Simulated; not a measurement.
## Is this NiP structure a true minimum?

The cell was found from a structure generator's guess, not taken from experiment.

All numbers below come from an electronic-structure code, DFT PBE, scalar-relativistic, plane waves, PAW. Settings: cutoff 420 eV, Γ-centred mesh 18×18×22 on the computed 2-atom cell, Gaussian smearing of 0.10 eV; no spin polarisation.

The cell below (2 atoms, space group P-6m2 (No. 187)) is relaxed within its symmetry.

```xyz
2
Lattice="3.4668 0.0000 0.0000 -1.7334 3.0024 0.0000 0.0000 0.0000 2.5028" Properties=species:S:1:pos:R:3 pbc="T T T"
Ni    0.0000    0.0000    0.0000
P     0.0000    2.0016    1.2514
```

For the test a repeat of it with 4 atoms (edges 3.47, 3.47, 5.01 Å) was strained at random (σ = 1.5 % a component), the atoms were moved at random (σ = 0.10 Å), and all was relaxed again on a coarse 6×6×4 mesh (in the run’s order of axes) with 0.20 eV smearing, with no symmetry imposed.

Trial moments died out on the coarse mesh, so the last step has no spin; another magnetic start might hold.

Question: What happens?

Answer: It returns, within 1 meV/atom of the unmoved cell on that mesh and with the same symmetry when read at 0.1 Å (C2 at 0.01 Å, so small strains and shifts remain). So it is stable against the distortions that fit this cell and that this random move excites. Modes that don't fit the cell aren't tested.

Wall times with 2 to 4 atoms in the input, where recorded: PBE single point (2 runs), 2.8 to 4.8 s each; PBE cell relaxation (2 runs), 81 to 89 s each. They ran on one thread of Arm Neoverse V1. The times give a sense of scale, and aren't a controlled comparison. The hosts were shared with other jobs. The program was a development build.
